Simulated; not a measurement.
Computed with DFT PBE, scalar-relativistic, plane waves, PAW. All cells share a 420 eV cutoff and Γ-centred k meshes spaced about 0.3 Å⁻¹ or finer (0.25 for metals, 2π included). No spin polarisation.

These are static total energies at zero pressure.

Two forms of In₃PN₂ were relaxed alike.

A.

Space group Pm (No. 6). a = 5.668 Å, b = 3.693 Å, c = 5.934 Å, α = 90.00°, β = 100.92°, γ = 90.00°
```tsv
atom	site	symmetry	x	y	z
In	1b	m	0.3858	0.5000	0.8793
In	1a	m	0.0887	0.0000	0.2245
In	1a	m	0.8423	0.0000	0.5926
P	1b	m	0.4169	0.5000	0.3349
N	1b	m	0.6081	0.5000	0.6008
N	1a	m	0.1581	0.0000	0.8679
```

B.

Space group Immm (No. 71). a = 3.660 Å, b = 4.800 Å, c = 11.346 Å, α = 90.00°, β = 90.00°, γ = 90.00°
```json
{"atom": "In", "site": "4i", "symmetry": "mm2", "x": "0.0000", "y": "0.0000", "z": "0.8036"}
{"atom": "In", "site": "2d", "symmetry": "mmm", "x": "0.0000", "y": "0.5000", "z": "0.0000"}
{"atom": "P", "site": "2b", "symmetry": "mmm", "x": "0.5000", "y": "0.0000", "z": "0.0000"}
{"atom": "N", "site": "4j", "symmetry": "mm2", "x": "0.0000", "y": "0.5000", "z": "0.8098"}
```

Question: Which form is favoured at zero pressure, and by what margin per atom?

Answer: A is lower, by 51 meV/atom. A has space group Pm (No. 6), 20.3 Å³/atom and no gap on its mesh; B has space group Immm (No. 71), 16.6 Å³/atom and no gap. Counting N or P atoms around In (for each partner element, those within 1.25 times its shortest distance or 1.15 times the sum of covalent radii, where it is the nearest in units of that sum or under 1.3; a plus sign parts groups by distance over the sum of covalent radii; a slash parts the counts of unlike sites), A has In 3/3+2/4+1 and B has In 2+4/6. The lower one is the more open, so pressure narrows the difference. Even the lower one lies +0.25 eV/atom against the reference forms of the elements (uncorrected), so neither is stable at this level. In A, In on its first site has 3 N at 2.25–2.26 Å, 1 P at 2.68 Å and 1 P at 3.27 Å; P is surrounded by 1 N at 1.74 Å and 3 In at 2.62–2.68 Å; N on its first site is surrounded by 1 P at 1.74 Å and 3 In at 2.26–2.28 Å; 3 more sites not described. In B, In on a site of symmetry mm2 is surrounded by 2 N at 2.24 Å, 2 N at 2.40 Å and 2 P at 2.88 Å; P has 8 In at 2.88–3.02 Å; around N lie 3 In at 2.16–2.24 Å and 2 In at 2.40 Å; 1 more site not described. Both come from trial cells of a structure search, whose lowest cell (Imm2, 19.0 Å³/atom) lies 159 meV/atom below the lower of the two.

Trial moments fell under 0.15 μB along the way in Pm and Immm; another start might hold them. Cells relaxed within their symmetry can be saddle points. Some structure types and database cells were kept out of the candidates from the start, so a known form may be missing.

Wall times with 6 atoms in the input, where recorded: PBE single point (4 runs), 76 s to 2.3 min each; PBE cell relaxation (3 runs), 7.9 to 8.4 min each. They ran on one thread of Intel Xeon at 2.5 GHz (Skylake/Cascade Lake). Launch command: `dft run input.yaml --threads 1 --pin off --max-ram 2560MiB --backend cpu --events-out ev --progress --plain --runs-dir out`. This isn't a like-for-like benchmark. The hosts were shared with other jobs. The program was a development build.
